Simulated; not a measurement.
The calculation used DFT PBE, scalar-relativistic, plane waves, PAW. Several structures of W2Br3 were relaxed, and the powder pattern of one of them was computed from 10° to 70° in 2θ (λ = 1.5406 Å; lines under 1 % are left out).

Cu Kα1 powder pattern (kinematic, no thermal factors).
```json
{"2θ (°)": "13.59", "relative intensity": "58"}
{"2θ (°)": "13.75", "relative intensity": "81"}
{"2θ (°)": "15.23", "relative intensity": "11"}
{"2θ (°)": "19.38", "relative intensity": "11"}
{"2θ (°)": "20.69", "relative intensity": "2"}
{"2θ (°)": "24.83", "relative intensity": "17"}
{"2θ (°)": "27.37", "relative intensity": "8"}
{"2θ (°)": "28.25", "relative intensity": "22"}
{"2θ (°)": "28.36", "relative intensity": "100"}
{"2θ (°)": "30.98", "relative intensity": "17"}
{"2θ (°)": "31.57", "relative intensity": "16"}
{"2θ (°)": "31.64", "relative intensity": "23"}
{"2θ (°)": "32.34", "relative intensity": "4"}
{"2θ (°)": "34.55", "relative intensity": "36"}
{"2θ (°)": "34.58", "relative intensity": "6"}
{"2θ (°)": "34.83", "relative intensity": "1"}
{"2θ (°)": "35.36", "relative intensity": "1"}
{"2θ (°)": "37.54", "relative intensity": "32"}
{"2θ (°)": "38.05", "relative intensity": "12"}
{"2θ (°)": "39.34", "relative intensity": "4"}
{"2θ (°)": "39.82", "relative intensity": "6"}
{"2θ (°)": "40.46", "relative intensity": "16"}
{"2θ (°)": "41.57", "relative intensity": "13"}
{"2θ (°)": "42.09", "relative intensity": "10"}
{"2θ (°)": "42.49", "relative intensity": "14"}
{"2θ (°)": "43.98", "relative intensity": "19"}
{"2θ (°)": "44.85", "relative intensity": "24"}
{"2θ (°)": "45.28", "relative intensity": "35"}
{"2θ (°)": "45.50", "relative intensity": "1"}
{"2θ (°)": "46.87", "relative intensity": "2"}
{"2θ (°)": "47.71", "relative intensity": "33"}
{"2θ (°)": "49.20", "relative intensity": "4"}
{"2θ (°)": "50.69", "relative intensity": "2"}
{"2θ (°)": "50.94", "relative intensity": "4"}
{"2θ (°)": "51.09", "relative intensity": "15"}
{"2θ (°)": "51.53", "relative intensity": "11"}
{"2θ (°)": "51.62", "relative intensity": "5"}
{"2θ (°)": "53.16", "relative intensity": "22"}
{"2θ (°)": "53.92", "relative intensity": "29"}
{"2θ (°)": "55.69", "relative intensity": "3"}
{"2θ (°)": "56.47", "relative intensity": "2"}
{"2θ (°)": "57.22", "relative intensity": "1"}
{"2θ (°)": "57.52", "relative intensity": "4"}
{"2θ (°)": "58.42", "relative intensity": "8"}
{"2θ (°)": "58.67", "relative intensity": "13"}
{"2θ (°)": "59.10", "relative intensity": "2"}
{"2θ (°)": "59.33", "relative intensity": "6"}
{"2θ (°)": "59.94", "relative intensity": "6"}
{"2θ (°)": "60.53", "relative intensity": "3"}
{"2θ (°)": "60.58", "relative intensity": "4"}
{"2θ (°)": "60.64", "relative intensity": "1"}
{"2θ (°)": "62.40", "relative intensity": "1"}
{"2θ (°)": "64.39", "relative intensity": "2"}
{"2θ (°)": "64.69", "relative intensity": "3"}
{"2θ (°)": "65.08", "relative intensity": "2"}
{"2θ (°)": "65.19", "relative intensity": "3"}
{"2θ (°)": "65.36", "relative intensity": "6"}
{"2θ (°)": "65.92", "relative intensity": "1"}
{"2θ (°)": "66.19", "relative intensity": "10"}
{"2θ (°)": "66.37", "relative intensity": "4"}
{"2θ (°)": "67.83", "relative intensity": "4"}
{"2θ (°)": "68.27", "relative intensity": "2"}
{"2θ (°)": "68.42", "relative intensity": "1"}
{"2θ (°)": "69.91", "relative intensity": "10"}
```

Question: Which structure gives it?
A.

```
W Br
1.0
     5.03261   -3.69286    0.00000
     5.03261    3.69286    0.00000
    -0.59753    0.00000    3.49347
W Br
2 3
Direct
  0.87882 0.94876 0.19437
  0.05124 0.12119 0.80563
  0.26904 0.73096 0.50000
  0.83813 0.53769 0.85773
  0.46231 0.16187 0.14227
```

B.

```
W Br
1.0
     3.14448    0.00000    0.00000
     0.00000   12.86969    0.00000
     0.00000    0.00000    6.51263
W Br
4 6
Cartesian
  1.5722 9.0822 2.7863
  1.5722 2.3676 0.8880
  1.5722 10.5021 0.8880
  1.5722 3.7875 2.7863
  1.5722 8.0439 0.4185
  1.5722 2.1903 4.6584
  1.5722 6.4348 3.5822
  1.5722 0.0000 1.7088
  1.5722 10.6793 4.6584
  1.5722 4.8258 0.4185
```

C.

```
W Br
1.0
     4.21932    2.43602    3.66774
    -4.21932    2.43602    3.66774
     0.00000   -4.87205    3.66774
W Br
2 3
Direct
  0.89923 0.89923 0.89923
  0.10077 0.10077 0.10077
  0.00000 0.50000 0.00000
  0.00000 0.00000 0.50000
  0.50000 0.00000 0.00000
```

Answer: B. Its strongest line, at 2θ = 28.36°, has d = λ/(2 sin θ) = 3.144 Å and is the (1 0 0) reflection of the conventional Pmm2 cell with a = 3.144 Å, b = 12.870 Å, c = 6.513 Å. The others have their strongest lines at 14.9° (A); 14.5° (C).

The cells needn't be stable.
